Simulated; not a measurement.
## Equation of state of iridium, simple cubic

These are results of DFT, r2SCAN, plane waves (500 eV) with PAW, scalar-relativistic, not measurements. The PAW files were generated under PBE, with cores re-solved for the functional.

The cell is scaled uniformly from the relaxed one, with fractional coordinates and shape fixed. Energies are extrapolated to zero smearing, pressures are those at the given smearing. Magnetic state: non-magnetic.

| V (Å³/atom) | E − E₀ (meV/atom) | P (GPa) |
| --- | --- | --- |
| 14.640 | 249.4 | 46.17 |
| 15.306 | 99.7 | 26.82 |
| 15.971 | 21.6 | 11.56 |
| 16.637 | 0.0 | -0.48 |
| 17.302 | 22.8 | -9.94 |
| 17.968 | 80.5 | -17.35 |
| 18.633 | 165.4 | -23.13 |

Q: Fit a third-order Birch-Murnaghan equation.

A: V₀ = 16.60 Å³/atom, B₀ = 268 GPa, B₀′ = 5.0.

Time and hardware: 7 timed runs behind this (r2SCAN equation of state) took 13 to 19 s of wall time each (median 14 s), on 2 threads of Arm Neoverse N1. The hosts were shared with other jobs. The program was a development build.
